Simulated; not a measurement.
# Equation of state of antimony, omega (AlB2-type)

Computed with DFT, r2SCAN, plane waves (500 eV) with PAW, scalar-relativistic. The PAW files were generated under PBE, with cores re-solved for the functional.

The cell is scaled uniformly from the relaxed one, with fractional coordinates and shape fixed. Energies are extrapolated to zero smearing, pressures are those at the given smearing. Magnetic state: spin not included.

```csv
V (Å³/atom),E − E₀ (meV/atom),P (GPa)
24.024,89.8,10.28
25.116,35.1,5.96
26.208,7.1,2.52
27.300,0.1,-0.22
28.392,10.0,-2.39
29.484,33.1,-4.12
30.577,66.9,-5.50
```

Q: Fit a third-order Birch-Murnaghan equation.

A: V₀ = 27.17 Å³/atom, B₀ = 63 GPa, B₀′ = 4.7.

Run times: 7 timed runs behind this (r2SCAN equation of state) needed 21 to 31 s of wall time each (median 23 s), on one thread of Intel Xeon Platinum 8259CL (Skylake/Cascade Lake). Shared hosts; development build.
